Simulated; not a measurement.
input.yaml

```yaml
crystal:
  lattice:
    - [-2.045688342, 2.045688342, 2.045688342]
    - [2.045688342, -2.045688342, 2.045688342]
    - [2.045688342, 2.045688342, -2.045688342]
  atoms:
    - { symbol: Sn, position: [0.0, 0.0, 0.0] }
hamiltonian:
  xc: blyp
  pseudopotentials:
    kind: paw
    paw:
      Sn: "pseudopotentials/Sn.paw"
basis:
  ecutwfc: 420
  fft_grid_basis: typed
kpoints:
  mp_grid: { grid: [13, 13, 13], shift: [0, 0, 0] }
magnetization:
  spin_polarized: false
scf:
  occupations: { method: fermi_dirac, width: 0.1 }
  lower_state_search: "off"
output:
  stress: true
```

and its output:

```
Engine: dft, x86_64-unknown-linux-gnu
Pseudopotentials: kind: paw
Pseudopotential: Sn, paw, valence charge 14, recommended cutoff 420 eV (normal) 
Functional definition: BLYP
  parameter beta = 0.0042
  parameter a = 0.04918
  parameter b = 0.132
  parameter c = 0.2533
  parameter d = 0.349
  exchange = b88_x(beta = beta)
  correlation = lyp_c(a = a, b = b, c = c, d = d)
Crystal: 1 atoms, lattice volume = 34.244 Å³
Basis set: ecut = 420 eV, 675 PW (Γ), exchange–correlation on 48×48×48 points (8 copies of the dense FFT grid, shifted against one another)
Bands: 11, of which v1, the nominal top of the filled ones, is band 7 counted from 1 (6 counted from 0)
Symmetry: 48 space group operations
Space group: Im-3m (ITA 229), of the structure as read, at distance tolerance 3.2e-5 Å
k-points: 84 of 2197
Non-local potential: Sn, projectors of the file, l = 0: 2, l = 1: 2, l = 2: 2, l = 3: 2
PAW form: soft (Blöchl's): semilocal exchange-correlation on the pseudo side does not see the compensation charge
PAW frozen core: Sn, regenerated for the run's functional, and the local potential with it (the file was generated under x = pbe(κ = 0.804, μ = 0.2195149727645171), c = pbe(β = 0.06672455060314922))
PAW one-centre angular grid: Sn, 590 points (default); XC on 64 Gauss nodes
Initial density: superposition of atomic densities (neutral atoms: chi_scale 0, normalization atom), corrected by the library's trained network
Initial wavefunctions: pseudopotential atomic-orbital guess
Functional: x = b88, c = lyp
SCF iter   1: F=—  HF=-6040.354578 eV  |F-HF|=—  |Δ(HF+E_count)|=         —  Δρ=6.22e-3  dr2=1.14e-2  ethr=1.77e-3  ⟨swp⟩=5.0  Hψ=5515  notcnv=0
SCF iter   2: F=—  HF=-6040.352904 eV  |F-HF|=—  |Δ(HF+E_count)|=   1.67e-3  Δρ=3.99e-3  dr2=5.18e-3  ethr=8.17e-5  ⟨swp⟩=1.6  Hψ=1648  notcnv=0
SCF iter   3: F=—  HF=-6040.352407 eV  |F-HF|=—  |Δ(HF+E_count)|=   4.96e-4  Δρ=1.06e-3  dr2=4.04e-4  ethr=3.70e-5  ⟨swp⟩=2.0  Hψ=1507  notcnv=0
SCF iter   4: F=—  HF=-6040.352311 eV  |F-HF|=—  |Δ(HF+E_count)|=   9.67e-5  Δρ=2.78e-4  dr2=4.37e-5  ethr=2.89e-6  ⟨swp⟩=2.2  Hψ=1461  notcnv=0
SCF iter   5: F=—  HF=-6040.352319 eV  |F-HF|=—  |Δ(HF+E_count)|=   8.46e-6  Δρ=9.23e-5  dr2=2.21e-6  ethr=3.12e-7  ⟨swp⟩=3.0  Hψ=1545  notcnv=0
SCF iter   6: F=-6040.352318 eV  HF=-6040.352318 eV  |F-HF|=8.30e-8  |Δ(HF+E_count)|=   8.31e-7  Δρ=1.69e-5  dr2=9.04e-8  ethr=7.14e-10  ⟨swp⟩=3.8  Hψ=3842  notcnv=0
SCF 1 converged in 6 iterations: F = -6040.352318 eV  dr2 = 9.04e-8
SCF converged after 6 iterations
Free energy (F): -6040.352318 eV
Harris-Foulkes:  -6040.352318 eV  (|F-HF|=8.30e-8)
Internal energy: -6040.329662 eV  (E = F + TS)
E sigma→0 (E₀):  -6040.340990 eV
Entropy (-TS):   -0.022656 eV (-22.656 meV/atom)
Fermi energy:    8.230418 eV
--- Per-component energies (eV) ---
  E_band       = -116.151632
  E_kinetic    = 184.778351
  E_local      = -982.673353  (includes V_loc(G=0)·N_el)
  E_nonlocal   = -33.561899
  E_hartree    = 578.280235
  E_xc         = -379.631605
  E_vxc        = -93.385115  (∫ρ·V_xc dr)
  E_paw        = -4152.179522  (= ΣΔE_a)
  E_vpaw       = -347.878027  (= ΣTr[D̂ρ^β])
  E_aug_tail   = -0.000000  (compensation charges beyond the density's cutoff)
  E_ewald      = -1255.215592
  E_core_change = -0.126277  (= ΣΔE_core)
  E_smearing   = -0.022656  (= −TS)
  E_closure    = -0.000000  (closes the sum)
  Σ components = -6040.352318   (vs F -6040.352318, Δ=0.00e0)
--- Stress (GPa, compression-positive) ---
       -2.972128      -0.000000      -0.000000
        0.000000      -2.972128      -0.000000
       -0.000000       0.000000      -2.972128
  P = ⅓ Tr σ = -2.9721 GPa (-29.721 kbar)
```

Command:

```sh
dft run input.yaml --threads 2 --pin off --max-ram 5120MiB --backend cpu --events-out ev --progress --plain --runs-dir out
```

On 2 threads of Intel(R) Xeon(R) 6975P-C (Granite Rapids) (shared host) this took about 0.69 s of wall time and 1.1 s of CPU time.
